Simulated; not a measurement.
**Spin–orbit splittings in YbO**

```
Yb O
1.0
     0.00000    2.40932    2.40932
     2.40932    0.00000    2.40932
     2.40932    2.40932    0.00000
Yb O
1 1
Direct
  0.00000 0.00000 0.00000
  0.50000 0.50000 0.50000
```

Atom numbers follow the list: Yb1, O2.

Conventional cell: a = 4.819 Å, b = 4.819 Å, c = 4.819 Å, α = 90.00°, β = 90.00°, γ = 90.00°. Yb (atom 1) is surrounded by 6 O at 2.41 Å. O (atom 2) is surrounded by 6 Yb at 2.41 Å.

The cell was built from the rocksalt type and relaxed in the same program, and has space group Fm-3m; it needn't be a known or the stable phase.

Semilocal functionals without a Hubbard term describe localised f shells poorly; where the shell is localised, the real material differs.

Levels of theory: DFT, PBE, all-electron LAPW, scalar-relativistic; DFT, PBE, all-electron LAPW, Dirac equation with spin-orbit coupling.

Settings: a Γ-centred 15×15×15 k mesh, Fermi–Dirac smearing of 0.05 eV, basis error target 0.25 meV/atom, no spin polarisation.

Levels between -6 and 2 eV, each run counted from its own valence-band top where it has a gap, else its Fermi level. Scalar levels are listed once for both spins; with the coupling every spinor state is counted. Levels near the edges of the range can cross them.

Question: At Γ (0.000, 0.000, 0.000) the scalar-relativistic levels are -4.51 (×3), -0.61, -0.43, -0.29 (×3), -0.06 (×3). What are they with spin–orbit coupling?

Answer: -4.84 (×2), -4.74 (×4), -1.69 (×2), -1.38 (×4), -0.70 (×2), -0.38 (×2), -0.11 (×4), 0.01 (×2).

Question: At W (0.500, 0.250, 0.750) the scalar-relativistic levels are -5.82, -5.11 (×2), -0.49 (×2), -0.41 (×2), -0.35, -0.33, -0.31. What are they with spin–orbit coupling?

Answer: -5.56 (×2), -5.18 (×2), -1.66 (×2), -1.65 (×2), -1.62 (×2), -0.38 (×2), -0.34 (×2), -0.32 (×2), -0.25 (×2).

Question: At L (0.500, 0.500, 0.500) the scalar-relativistic levels are -5.66 (×2), -0.55, -0.48 (×2), -0.33 (×2), -0.33, -0.29. What are they with spin–orbit coupling?

Answer: -5.91 (×4), -1.68 (×2), -1.66 (×2), -1.63 (×2), -0.39 (×2), -0.32 (×2), -0.30 (×2), -0.24 (×2).

Of two timed runs behind this (inputs of 2 atoms), the shorter took 73 s of wall time and the longer 4.2 min, on one thread of Intel Xeon 6975P-C (Granite Rapids), where recorded. Launch command of the longer: `dft run input.yaml --threads 1 --pin off --max-ram 2048MiB --backend cpu --events-out ev --progress --plain --runs-dir out`. Some hosts were shared, and the program was a development build.
